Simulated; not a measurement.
**How far is PAW off for CdTe?**

```
Cd Te
1.0
     4.67583    0.00000    0.00000
    -2.33791    4.04939    0.00000
     0.00000    0.00000    7.66871
Cd Te
2 2
Direct
  0.33333 0.66667 0.00074
  0.66667 0.33333 0.50074
  0.33333 0.66667 0.37526
  0.66667 0.33333 0.87526
```

Atoms are numbered in the order listed.

The structure comes from a relaxation in the same program, started in the wurtzite type, and has space group P6_3mc. Whether it is a known phase or the ground state wasn't checked.

No spin–orbit coupling, which matters for the heavy atoms here.

Levels of theory: DFT, PBE, PAW with the program's default frozen-core files, scalar-relativistic; DFT, PBE, all-electron LAPW, scalar-relativistic.

For PAW: a Γ-centred 10×10×6 k mesh, Fermi–Dirac smearing of 0.05 eV, cutoff 420 eV, no spin polarisation. LAPW targets a basis error of 1 meV/atom. The runs share mesh, smearing and spin set-up. Plane-wave (PAW) pressures include the program's estimate of the Pulay term.

Stress and pressure are positive in compression.

Levels count from the top of the valence band.

PAW results:

```json
{"quantity": "pressure (GPa)", "PAW": "-0.03"}
{"quantity": "band gap (eV)", "PAW": "0.613"}
{"quantity": "highest filled level at L (eV)", "PAW": "-1.225"}
{"quantity": "lowest empty level at L (eV)", "PAW": "2.250"}
{"quantity": "highest filled level at M (eV)", "PAW": "-0.697"}
{"quantity": "lowest empty level at M (eV)", "PAW": "2.493"}
{"quantity": "highest filled level at K (eV)", "PAW": "-1.574"}
{"quantity": "lowest empty level at K (eV)", "PAW": "3.506"}
```

Task: What does all-electron LAPW give for the same quantities?

Result: 
```tsv
quantity	LAPW
pressure (GPa)	-0.02
band gap (eV)	0.613
highest filled level at L (eV)	-1.225
lowest empty level at L (eV)	2.250
highest filled level at M (eV)	-0.696
lowest empty level at M (eV)	2.493
highest filled level at K (eV)	-1.574
lowest empty level at K (eV)	3.506
```

Of two timed runs behind this (inputs of 4 atoms), the shorter took 43 s of wall time and the longer 84 s, on one thread (processor not recorded). Launch command: `dft run input.yaml --threads 1 --pin off --max-ram 3072MiB --backend cpu --events-out ev --progress --plain --runs-dir out`. The program was a development build.
